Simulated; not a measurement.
This is a relaxation of cell and atoms with the program on In₂GaAs₃ as one 6-atom ordering (P3m1) on the zincblende lattice; the level of theory is r2SCAN. It starts from the PBE minimum.

```yaml
crystal:
  lattice:
    - [4.2756991044, 0.0, 0.0]
    - [-2.1378495522, 3.7028640434, 0.0]
    - [0.0, 0.0, 10.4865779211]
  atoms:
    - { symbol: Ga, position: [0.0, 0.0, 0.0002973668] }
    - { symbol: In, position: [0.6666666667, 0.3333333333, 0.6733036149] }
    - { symbol: In, position: [0.3333333333, 0.6666666667, 0.327979294] }
    - { symbol: As, position: [0.6666666667, 0.3333333333, 0.9286359966] }
    - { symbol: As, position: [0.3333333333, 0.6666666667, 0.5821789771] }
    - { symbol: As, position: [0.0, 0.0, 0.2376047504] }
kpoints:
  mp_grid: { grid: [6, 6, 2] }
hamiltonian:
  xc: r2scan
scf:
  occupations: { method: fermi_dirac, width: 0.02 }
relax:
  f_tol: 0.005
  cell: {}
```

The trajectory has 6 recorded frames, each with positions in Å and forces in eV/Å. The last, and any step after a large change of cell, is solved on a basis re-selected at its cell; pressure is positive in compression.

Step 1: energy 0.0 meV/atom from step 1, largest force component 0.068 eV/Å, pressure -2.14 GPa
```xyz
6
Lattice="4.2757 0.0000 0.0000 -2.1378 3.7029 0.0000 0.0000 0.0000 10.4866" Properties=species:S:1:pos:R:3:forces:R:3 pbc="T T T"
Ga    0.0000    0.0000    0.0031    0.0000    0.0000    0.0675
In    2.1378    1.2343    7.0607    0.0000    0.0000   -0.0204
In    0.0000    2.4686    3.4394    0.0000    0.0000   -0.0226
As    2.1378    1.2343    9.7382    0.0000    0.0000   -0.0209
As    0.0000    2.4686    6.1051    0.0000    0.0000    0.0165
As    0.0000    0.0000    2.4917    0.0000    0.0000   -0.0200
```

Step 2: energy -5.5 meV/atom from step 1, largest force component 0.216 eV/Å, pressure +1.06 GPa
```xyz
6
Lattice="4.1963 0.0000 0.0000 -2.0982 3.6341 0.0000 0.0000 0.0000 10.2938" Properties=species:S:1:pos:R:3:forces:R:3 pbc="T T T"
Ga    0.0000    0.0000    0.0052    0.0000    0.0000    0.0256
In    2.0982    1.2114    6.9234    0.0000    0.0000   -0.0271
In    0.0000    2.4227    3.3830    0.0000    0.0000   -0.0128
As    2.0982    1.2114    9.5419    0.0000    0.0000    0.2157
As    0.0000    2.4227    5.9920    0.0000    0.0000    0.0087
As    0.0000    0.0000    2.4623    0.0000    0.0000   -0.2100
```

Problem. Estimate where the relaxation ends.

Solution.
Step 3: energy -7.4 meV/atom from step 1, largest force component 0.077 eV/Å, pressure -0.02 GPa
```xyz
6
Lattice="4.2203 0.0000 0.0000 -2.1102 3.6549 0.0000 0.0000 0.0000 10.3459" Properties=species:S:1:pos:R:3:forces:R:3 pbc="T T T"
Ga    0.0000    0.0000    0.0006    0.0000    0.0000    0.0237
In    2.1102    1.2183    6.9727    0.0000    0.0000   -0.0242
In    0.0000    2.4366    3.3870    0.0000    0.0000    0.0088
As    2.1102    1.2183    9.6213    0.0000    0.0000   -0.0768
As    0.0000    2.4366    6.0221    0.0000    0.0000    0.0081
As    0.0000    0.0000    2.4473    0.0000    0.0000    0.0605
```

Step 4: energy -7.5 meV/atom from step 1, largest force component 0.015 eV/Å, pressure -0.05 GPa
```xyz
6
Lattice="4.2225 0.0000 0.0000 -2.1112 3.6568 0.0000 0.0000 0.0000 10.3448" Properties=species:S:1:pos:R:3:forces:R:3 pbc="T T T"
Ga    0.0000    0.0000    0.0055    0.0000    0.0000   -0.0077
In    2.1112    1.2189    6.9627    0.0000    0.0000    0.0146
In    0.0000    2.4378    3.3908    0.0000    0.0000   -0.0007
As    2.1112    1.2189    9.6098    0.0000    0.0000    0.0087
As    0.0000    2.4378    6.0222    0.0000    0.0000   -0.0053
As    0.0000    0.0000    2.4573    0.0000    0.0000   -0.0095
```

Step 5: energy -7.5 meV/atom from step 1, largest force component 0.003 eV/Å, pressure 0.00 GPa
```xyz
6
Lattice="4.2201 0.0000 0.0000 -2.1100 3.6547 0.0000 0.0000 0.0000 10.3471" Properties=species:S:1:pos:R:3:forces:R:3 pbc="T T T"
Ga    0.0000    0.0000    0.0048    0.0000    0.0000   -0.0019
In    2.1100    1.2182    6.9666    0.0000    0.0000    0.0033
In    0.0000    2.4365    3.3915    0.0000    0.0000   -0.0017
As    2.1100    1.2182    9.6130    0.0000    0.0000   -0.0006
As    0.0000    2.4365    6.0230    0.0000    0.0000   -0.0010
As    0.0000    0.0000    2.4557    0.0000    0.0000    0.0019
```

Step 6: energy -7.4 meV/atom from step 1, largest force component 0.003 eV/Å, pressure -0.01 GPa
```xyz
6
Lattice="4.2201 0.0000 0.0000 -2.1100 3.6547 0.0000 0.0000 0.0000 10.3471" Properties=species:S:1:pos:R:3:forces:R:3 pbc="T T T"
Ga    0.0000    0.0000    0.0048    0.0000    0.0000   -0.0018
In    2.1100    1.2182    6.9666    0.0000    0.0000    0.0033
In    0.0000    2.4365    3.3915    0.0000    0.0000   -0.0017
As    2.1100    1.2182    9.6130    0.0000    0.0000   -0.0006
As    0.0000    2.4365    6.0230    0.0000    0.0000   -0.0010
As    0.0000    0.0000    2.4557    0.0000    0.0000    0.0019
```

In 5 steps the volume changed by -3.9 %; between the first SCF and the last, each on a basis chosen for its cell, the energy fell by 7.4 meV an atom. At the end: it is trigonal, P3m1 (No. 156); a = 4.220 Å, c = 10.347 Å in the conventional setting, 26.60 Å³ an atom. Around Ga lie 4 As at 2.45–2.55 Å; around In lie 4 As at 2.61–2.65 Å; around In lie 4 As at 2.61–2.63 Å; around As lie 3 Ga at 2.55 Å and 1 In at 2.65 Å; around As lie 4 In at 2.61–2.63 Å; around As lie 1 Ga at 2.45 Å and 3 In at 2.61 Å.

Command: `dft run input.yaml --threads 4 --pin off --max-ram 6451MiB --backend cpu --events-out ev --progress --plain --runs-dir out`.

Problem. What wall time did it need on 4 threads of AMD EPYC (Zen 3) (shared host), and how much host memory at the peak?

Solution. About 43 s, with a peak of 0.89 GiB.

The cell comes from a prototype generator: it can be a known phase or a hypothetical one. Spin polarisation is off.
